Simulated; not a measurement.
ThTe in the CsCl-type structure

Computed with an electronic-structure code (plane waves, PAW, 500 eV cutoff): r²SCAN, scalar-relativistic, no spin polarisation, Γ-centred 10×10×10 mesh, 0.05 eV Gaussian smearing; PAW files: the program's generated set soft_2.

```
Th Te
1.0
     3.86144    0.00000    0.00000
     0.00000    3.86144    0.00000
     0.00000    0.00000    3.86144
Th Te
1 1
Direct
  0.00000 0.00000 0.00000
  0.50000 0.50000 0.50000
```

The start was a prototype's sites filled with these elements; the Crystallography Open Database holds the compound in this structure.

The cell is relaxed to zero pressure at this level.

The cell has space group Pm-3m (read at 0.01 Å). In it the stress is 0.00, 0.00, 0.00, 0.00, 0.00, 0.00 GPa and the largest force component 0.000 eV/Å. Each change below starts from this cell, without further relaxation. Stress is in GPa, positive in compression, in the order xx, yy, zz, yz, xz, xy; energies are counted from the cell above and are free energies with the smearing's entropy, which match forces and stress in a metal.

**Question.** One atom was moved along a Cartesian axis, and these forces appeared. Which atom, and about how far?
| atom | Fx (eV/Å) | Fy | Fz |
| --- | --- | --- | --- |
| Th1 | -0.466 | 0.000 | 0.000 |
| Te2 | 0.466 | 0.000 | 0.000 |

**Answer.** Atom 1 (Th) is moved by 0.12 Å along x; the energy changes by 27.8 meV per cell. Moving the other atom the opposite way is the same thing.

**Question.** What stress follows from an engineering strain of 1 % in yy, atoms carried along?

**Answer.** -0.45, -1.62, -0.45, 0.00, 0.00, 0.00 GPa; the energy changes by 3.0 meV per cell.
The change of the stress over the strain gives a clamped-atom stiffness of about 162 GPa for this component, a secant value that lies under the elastic constant in tension and over it in compression, by several per cent for each per cent of strain.
In a harmonic crystal the energy would rise by V(½Cε² − σ₀ε), with σ₀ the stress of the unstrained cell, = 2.9 meV, which matches.

**Question.** All atoms and the cell are disturbed at random:
```xyz
2
Lattice="3.8838 -0.0017 -0.0278 -0.0017 3.8237 0.0088 -0.0278 0.0088 3.8758" Properties=species:S:1:pos:R:3 pbc="T T T"
Th    0.0485    0.1306   -0.0459
Te    1.8786    1.7848    1.9743
```
Give the energy change, the stress and the forces.

**Answer.** 184.4 meV per cell; stress 1.70, 2.99, 1.92, -1.72, 0.23, 1.61 GPa.
```
atom  Fx (eV/Å)      Fy      Fz
 Th1     -0.445  -1.134   0.447
 Te2      0.445   1.134  -0.447
```

These numbers lack spin–orbit coupling.

Run times: 4 timed runs behind this (r2SCAN single point; inputs of 2 atoms) took 14 to 80 s of wall time each, on 2 threads (processor not recorded). The program was a development build.
